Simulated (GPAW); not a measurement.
Runs of GPAW 26.7.0 on PtRh. It takes space group Fm-3m (No. 225, cubic). The conventional cell has a = 4.870 Å, b = 4.870 Å, c = 4.870 Å, α = 90.00°, β = 90.00°, γ = 90.00°. Rh (site symmetry m-3m) is surrounded by 6 Pt at 2.43 Å. Pt (site symmetry m-3m) is surrounded by 6 Rh at 2.43 Å. The cell was built by a generator and needn't be a form met in nature.

```tsv
level	potentials or basis	eigensolver	gap on the mesh (eV)	pressure (GPa)	relaxed volume (Å³/atom)
BLYP	PAW data sets generated in the run's folder for this functional, pw	davidson	none	0.0	18.23
PBEsol	PAW data sets generated in the run's folder for this functional, pw	-	none	0.2	16.57
revPBE	the program's PAW data sets (release 1.2.1) made for this functional, pw	-	none	0.0	(a)
RPBE	the program's PAW data sets (release 1.2.1) made for this functional, pw	-	none	0.0	17.71
```

Alike in all rows: task relaxation of cell and atoms; no spin polarisation; cell relaxed; k mesh 9 × 9 × 9; cutoff (eV) 600; smearing fermi-dirac 0.05 eV.

Task: Estimate the missing entries.

Result: (a) 17.59.

Caveats: the real-space grid changes only in steps as the cell moves; the volume moved by over 15 % at a fixed basis, so the end points are rough (some runs).

A k mesh can miss the band edges, and the runs leave out spin-orbit coupling on Pt, Rh.

A gap of «none» marks a metal or a gap under the smearing width.

Runs at the PBE level aren't shown here.

Wall-clock times with 2 atoms in the input: PBEsol cell relaxation, 1.7 min; BLYP cell relaxation, 2.2 min; revPBE cell relaxation, 2.3 min; RPBE cell relaxation, 2.3 min. They ran on one thread of Arm Neoverse V1. Each time covers all that its run computed. The hosts were shared with other jobs.
